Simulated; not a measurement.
input.yaml

```yaml
crystal:
  lattice:
    - [0.0, 2.7909906908, 2.7909906908]
    - [2.7909906908, 0.0, 2.7909906908]
    - [2.7909906908, 2.7909906908, 0.0]
  atoms:
    - { symbol: Pd, position: [0.125, 0.125, 0.125] }
    - { symbol: Pd, position: [0.875, 0.875, 0.875] }
hamiltonian:
  xc: r2scan
  pseudopotentials:
    kind: paw
    paw:
      Pd: "pseudopotentials/Pd.paw"
basis:
  ecutwfc: 500
  fft_grid_basis: typed
kpoints:
  mp_grid: { grid: [11, 11, 11], shift: [0, 0, 0] }
magnetization:
  spin_polarized: false
scf:
  occupations: { method: fermi_dirac, width: 0.1 }
  lower_state_search: "off"
output:
  stress: true
```

and its output:

```
Engine: dft, x86_64-unknown-linux-gnu
Pseudopotentials: kind: paw
Pseudopotential: Pd, paw, valence charge 18, recommended cutoff 500 eV (meta_gga) 
Functional definition: r2SCAN
  parameter k0 = 0.174
  parameter k1 = 0.065
  parameter a1 = 4.9479
  exchange = r2scan_x(k0 = k0, k1 = k1, a1 = a1)
  correlation = r2scan_c
Crystal: 2 atoms, lattice volume = 43.482 Å³
Basis set: ecut = 500 eV, 1067 PW (Γ), exchange–correlation on 120×120×120 points (64 copies of the dense FFT grid, shifted against one another)
Bands: 22, of which v1, the nominal top of the filled ones, is band 18 counted from 1 (17 counted from 0)
Symmetry: 48 space group operations
Space group: Fd-3m (ITA 227), of the structure as read, at distance tolerance 3.5e-5 Å
k-points: 56 of 1331
Non-local potential: Pd, projectors of the file, l = 0: 2, l = 1: 2, l = 2: 2, l = 3: 1
PAW form: soft (Blöchl's): semilocal exchange-correlation on the pseudo side does not see the compensation charge
PAW frozen core: Pd, regenerated for the run's functional (the file was generated under x = pbe(κ = 0.804, μ = 0.2195149727645171), c = pbe(β = 0.06672455060314922))
PAW one-centre angular grid: Pd, 590 points (default); XC on 160 Gauss nodes
Initial density: superposition of atomic densities (neutral atoms: chi_scale 0, normalization atom), corrected by the library's trained network
Initial wavefunctions: pseudopotential atomic-orbital guess
Functional: x = r2scan, c = r2scan; τ floored in thin density (d = 2e-4 eV/Å³)
SCF iter   1: F=-13968.995012 eV  HF=-13969.047258 eV  |F-HF|=5.22e-2  |Δ(HF+E_count)|=         —  Δρ=1.80e-2  dr2=1.19e-1  dr2_τ=2.68e-2  ethr=1.77e-3  ⟨swp⟩=5.2  Hψ=5574  notcnv=0
SCF iter   2: F=-13969.033476 eV  HF=-13969.062579 eV  |F-HF|=2.91e-2  |Δ(HF+E_count)|=   1.53e-2  Δρ=1.07e-2  dr2=4.04e-2  dr2_τ=4.72e-3  ethr=3.30e-4  ⟨swp⟩=2.0  Hψ=2671  notcnv=0
SCF iter   3: F=-13969.056112 eV  HF=-13969.058650 eV  |F-HF|=2.54e-3  |Δ(HF+E_count)|=   3.93e-3  Δρ=2.52e-3  dr2=3.19e-3  dr2_τ=2.52e-4  ethr=1.12e-4  ⟨swp⟩=2.0  Hψ=2240  notcnv=0
SCF iter   4: F=-13969.057948 eV  HF=-13969.058061 eV  |F-HF|=1.13e-4  |Δ(HF+E_count)|=   5.89e-4  Δρ=5.70e-4  dr2=2.14e-4  dr2_τ=4.33e-6  ethr=8.87e-6  ⟨swp⟩=2.6  Hψ=2055  notcnv=0
SCF iter   5: F=-13969.058047 eV  HF=-13969.058051 eV  |F-HF|=3.60e-6  |Δ(HF+E_count)|=   1.06e-5  Δρ=1.04e-4  dr2=4.37e-6  dr2_τ=2.51e-7  ethr=5.93e-7  ⟨swp⟩=2.0  Hψ=1941  notcnv=0
SCF iter   6: F=-13969.058055 eV  HF=-13969.058055 eV  |F-HF|=3.00e-9  |Δ(HF+E_count)|=   4.78e-6  Δρ=6.41e-6  dr2=1.23e-8  dr2_τ=2.57e-9  ethr=2.78e-10  ⟨swp⟩=3.0  Hψ=5353  notcnv=0
SCF iter   7: F=-13969.058055 eV  HF=-13969.058055 eV  |F-HF|=9.82e-11  |Δ(HF+E_count)|=   7.93e-9  Δρ=6.69e-7  dr2=9.46e-11  dr2_τ=4.86e-11  ethr=3.43e-11  ⟨swp⟩=2.0  Hψ=3942  notcnv=0
SCF 1 converged in 7 iterations: F = -13969.058055 eV  dr2 = 9.46e-11
SCF converged after 7 iterations
Free energy (F): -13969.058055 eV
Harris-Foulkes:  -13969.058055 eV  (|F-HF|=9.82e-11)
Internal energy: -13968.893400 eV  (E = F + TS)
E sigma→0 (E₀):  -13968.975728 eV
Entropy (-TS):   -0.164655 eV (-82.328 meV/atom)
Fermi energy:    11.862363 eV
--- Per-component energies (eV) ---
  E_band       = -590.865379
  E_kinetic    = 1033.395601
  E_local      = -5208.195778  (includes V_loc(G=0)·N_el)
  E_nonlocal   = 436.871819
  E_hartree    = 2137.007414
  E_xc         = -318.810384
  E_vxc        = -462.836772  (∫ρ·V_xc dr)
  E_paw        = -7545.909497  (= ΣΔE_a)
  E_vpaw       = -698.507875  (= ΣTr[D̂ρ^β])
  E_aug_tail   = 0.000224  (compensation charges beyond the density's cutoff)
  E_vtau       = 34.392509  (kinetic-family band-sum trace: ∫τ·v_τ [+ j·A + Jᵃ·Aᵃ] dr)
  E_ewald      = -4502.348625
  E_core_change = -0.904173  (= ΣΔE_core)
  E_smearing   = -0.164655  (= −TS)
  E_closure    = 0.000000  (closes the sum)
  Σ components = -13969.058055   (vs F -13969.058055, Δ=0.00e0)
--- Stress (GPa, compression-positive) ---
        8.056466      -0.000000       0.000000
       -0.000000       8.056466      -0.000000
        0.000000       0.000000       8.056466
  P = ⅓ Tr σ = 8.0565 GPa (80.565 kbar)
```

Launched by

```sh
dft run input.yaml --threads 1 --pin off --max-ram 3584MiB --backend cpu --events-out ev --progress --plain --runs-dir out
```

On 1 thread of Intel(R) Xeon(R) Platinum 8259CL CPU @ 2.50GHz (Skylake/Cascade Lake) (shared host) this took about 8.8 s of wall time and 8.8 s of CPU time.
